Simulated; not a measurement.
**MgBr2: the band gap up the ladder of functionals**

One table from this session's results is given with a row withheld; the runs are named, their logs left out.

Code: an electronic-structure code. PAW datasets, plane waves. The cell comes from a prototype generator: it can be a known phase or a hypothetical one. Spin polarisation is off.

**The structure to begin with**

The cell was relaxed beforehand with r2SCAN.

The sheet's in-plane cell has a = 3.747 Å, b = 3.747 Å (γ = 120.0°), and its outermost atoms lie 3.33 Å apart along the normal. Mg has 6 Br at 2.73 Å; Br has 3 Mg at 2.73 Å.

As a file:

```
Mg Br
1.0
     3.74663    0.00000    0.00000
    -1.87331    3.24467    0.00000
     0.00000    0.00000   30.33184
Mg Br
1 2
Direct
  0.33333 0.66667 0.29672
  0.66667 0.33333 0.35153
  0.66667 0.33333 0.24190
```
Periodic in the plane only; c spans the vacuum.

Set-up of the first run:

input.yaml

```yaml
crystal:
  lattice:
    - [3.7466256135, 0.0, 0.0]
    - [-1.8733128068, 3.2446729598, 0.0]
    - [0.0, 0.0, 30.3318364]
  atoms:
    - { symbol: Mg, position: [0.3333333333, 0.6666666667, 0.2967179396] }
    - { symbol: Br, position: [0.6666666667, 0.3333333333, 0.3515318855] }
    - { symbol: Br, position: [0.6666666667, 0.3333333333, 0.2419039937] }
  periodic: [true, true, false]
kpoints:
  mp_grid: { grid: [12, 12, 1] }
  band_path:
    path:
      - [0, 0, 0]
      - [0.5, 0, 0]
      - [0.3333333333333, 0.3333333333333, 0]
      - [0, 0, 0]
    npoints: 10
hamiltonian:
  xc: pbe
scf:
  occupations: { method: fermi_dirac, width: 0.02 }
  n_extra_bands: 4
output:
  forces: true
  stress: true
  eigenvalues: true
```

Run with:

```bash
$ dft run input.yaml --threads 2 --pin off --max-ram 20275MiB --backend cpu --events-out ev --progress --plain --runs-dir out
```

Among the steps run: Band structure with PBE; r2SCAN; Single point with HSE06; PBE+SOC; PBE0 at the same geometry; Single point with LDA; HSE06+SOC; r2SCAN0; Single point with r2SCANh.

One table of the session follows, with a row left open; its other results are not shown here.

| level | gap (eV) |
| --- | --- |
| PBE | 3.82 |
| r2SCAN | 4.59 |
| HSE06 | 4.94 |
| PBE+SOC | 3.64 |
| PBE0 | 5.65 |
| LDA | 3.59 |
| HSE06+SOC | 4.75 |
| r2SCAN0 | ? |
| r2SCANh | 5.20 |

Estimate the missing values for r2SCAN0.

Worked estimate for «gap (eV)». Against the share of exact exchange, r2SCAN (0, 4.59), r2SCANh (0.1, 5.20) give a slope of 6.10 per unit share; at 0.25 the line stands at 6.11.

As computed: gap (eV): 6.12. In «gap (eV)» the line misses by -0.01.

Meshes: PBE 12×12×1, r2SCAN 12×12×1, HSE06 6×6×1, PBE+SOC 12×12×1, PBE0 6×6×1, LDA 12×12×1, HSE06+SOC 6×6×1, r2SCAN0 6×6×1, r2SCANh 6×6×1

LDA gives the least gap, 3.59 eV, and r2SCAN0 the largest, 6.12 eV. Against HSE06, PBE is short by 1.12 eV, at 77 % of it, and r2SCAN 93 %. PBE0 lies 0.71 eV above HSE06, which differs from it by screening the long-range exchange.

Limits of these values: Warnings in the runs' records: stress exchange threshold loose, stress scf threshold loose, xc potential rough in thin density.

Cost: 9 timed runs behind this (inputs of 3 atoms) took 3.4 to 56 s of wall time each (median 14 s), on 2 threads of AMD EPYC 7R13 (Zen 3), plus one NVIDIA H100 GPU for 6 of the runs. For example: LDA single point, 5.2 s on 2 threads; PBE band structure, 7.7 s on 2 threads; r2SCAN single point, 13 s on 2 threads; HSE06 single point, 17 s on one NVIDIA H100 GPU, with 2 threads; r2SCANh single point, 23 s on one NVIDIA H100 GPU, with 2 threads; r2SCAN0 single point, 32 s on one NVIDIA H100 GPU, with 2 threads. The times give a sense of scale, and aren't a controlled comparison. The hosts were shared with other jobs. The program was a development build.
